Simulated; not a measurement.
## Notes on Be8Ga4Cu3Pt

```
Pt Cu Ga Be
1.0
    -2.33907    2.33656    4.57191
     4.67820    0.00447   -0.00225
     2.34800    7.04331   -4.58453
Pt Cu Ga Be
1 3 4 8
Cartesian
  2.4001 7.0432 -4.5705
  0.0243 4.6672 -0.0063
  2.3257 4.6612 -2.2241
  -0.0208 2.3426 2.2624
  2.3273 2.3349 0.0029
  2.3470 7.0135 -0.0398
  4.6685 7.0117 -2.3274
  2.3483 4.6979 2.2292
  1.1892 1.1568 1.1037
  1.1630 5.8889 1.1179
  1.2267 3.5114 -1.1288
  1.1816 8.1548 -1.1414
  5.8708 5.8523 -3.4376
  3.5042 3.4910 1.1334
  3.5056 5.8766 -1.1499
  1.1742 3.5391 3.4177
```

The numbers come from plane-wave PAW DFT: PBE, with U_eff = 3.19 eV on Cu d (all-electron-ortho-atomic projectors), collinear spin, 420 eV, 4×4×2 (shifted by 0.5, 0, 0 steps) k points, cold occupations (width 0.2313 eV). Nothing was relaxed.

The state carries no moments; the state need not be the lowest.

(1) Where is the largest force?

(2) Which element gives electrons and which takes them?

(3) Is the cell too large or too small?

(4) What happens at the Fermi level?

Origin: a cell with a point defect, so it need not be a known compound. Caveats: the k mesh is coarse if the cell is a metal; atoms or cell far from equilibrium; wide smearing.

## Answers

(1) The largest is on Be15: 2.26 eV/Å, components (0.54, -2.19, -0.01). It makes 135° with the line to a nearest neighbour, Ga6 at 1.97 Å, pointing away from it.

(2) Bader charges in e: Be +1.30 to +1.36, Ga -1.30 to -1.13, Cu -1.28 to -1.11, Pt -2.08. In the mean Be gives up most and Pt takes most.

(3) The pressure is 32.9 GPa (compression positive), so with the atoms held at these fractions the cell would first expand; the forces are large, so a full relaxation may end otherwise. The principal stresses 31.9, 33.0, 33.6 GPa differ, so its shape would change too.

(4) It is a metal, with about 5.6 states/eV a cell as the mean within 0.25 eV of the Fermi level, mostly Ga p (50 %) and Be s (12 %).

The run behind this (16 atoms in its input) took 4.3 min (wall time) on 2 threads (processor not recorded). The program was a development build.
